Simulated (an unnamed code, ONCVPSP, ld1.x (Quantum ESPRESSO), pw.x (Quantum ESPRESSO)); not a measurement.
**Which Ra potential is closest to all-electron in the bcc crystal?**

All use PBEsol, scalar-relativistic, no spin, cutoffs from each file’s atomic test, pw.x 7.5; 9³ k-points, Fermi–Dirac smearing 0.01 Ry. Δ is the rms difference from all-electron LAPW of the E(V) curves that follow from fits to the pressures, over ±6 % in volume. Mesh and smearing are coarse and serve the comparison alone. The files are a selection: those with a ghost or negative overlap were mostly not run, and those with noisy or unconverged pressures or nearly equal Δ are left out.

All-electron: a0 = 5.065 Å (V0 = 64.97 Å³/atom), B0 = 8.3 GPa.

Rank them by Δ, smallest first.
A. optimised norm-conserving Vanderbilt (ONCV), ONCVPSP 4.0.1, PBEsol; core [Xe] 4f14 5d10, reference 6s2 6p6 7s2; waves: 6s+7s: rc 2.65 bohr, ncon 4, nbas 8, qcut 5 1/bohr, 2 projectors; 6p: rc 2.90 bohr, ncon 4, nbas 9, qcut 5.2 1/bohr, 2 projectors, debl 2.6 Ha; d scattering state at 0.28 Ha: rc 2.45 bohr, ncon 4, nbas 8, qcut 3.5 1/bohr, 2 projectors, debl 3.1 Ha; local part: polynomial inside 2.05 bohr (lpopt 5, dvloc0 0 Ha); core correction: Teter function, fcfact 5, rcfact 1.3. In the d channel the program set the typed energies aside and used 0.050, 3.150 Ha.
B. PAW, ld1.x (Quantum ESPRESSO) 7.5, PBEsol; core [Xe] 4f14 5d10, reference 6s2 6p6 6d0 7s1.75 7p0; waves: 6s (bound): rcut 2.10, rcutus 2.70 bohr; 7s (bound): rcut 2.10, rcutus 2.70 bohr; 6p (bound): rcut 2.70, rcutus 3.45 bohr; 7p (bound, empty): rcut 2.70, rcutus 3.45 bohr; 6d (bound, empty): rcut 3.40, rcutus 4.60 bohr; 6d channel at 0.8 Ry: rcut 3.40, rcutus 4.60 bohr; local part: all-electron potential smoothed inside 4.60 bohr (lloc = -1); core correction: Bessel-smoothed model core, default radius (core density twice the valence density); augmentation: BESSEL, radius 2.00 bohr.
C. optimised norm-conserving Vanderbilt (ONCV), ONCVPSP 4.0.1, PBEsol; core [Xe] 4f14 5d10, reference 6s2 6p6 7s2; waves: 6s+7s: rc 2.40 bohr, ncon 4, nbas 8, qcut 4.7 1/bohr, 2 projectors; 6p: rc 2.85 bohr, ncon 4, nbas 7, qcut 5.3 1/bohr, 2 projectors, debl 3.4 Ha; d scattering state at 0.03 Ha: rc 2.40 bohr, ncon 4, nbas 7, qcut 4.5 1/bohr, 2 projectors, debl 2 Ha; local part: polynomial inside 2.10 bohr (lpopt 1, dvloc0 4 Ha); core correction: Teter function, parameters optimised by the program. In the d channel the program set the typed energies aside and used 0.050, 2.050 Ha.

A (0.7 meV/atom), C (1.2 meV/atom), B (7.9 meV/atom).

Wall time of the runs, where recorded: ld1.x (Quantum ESPRESSO), 4.2 s on one thread of Intel Xeon Platinum 8259CL. Each time covers all that its run computed. The machines were shared with other jobs.
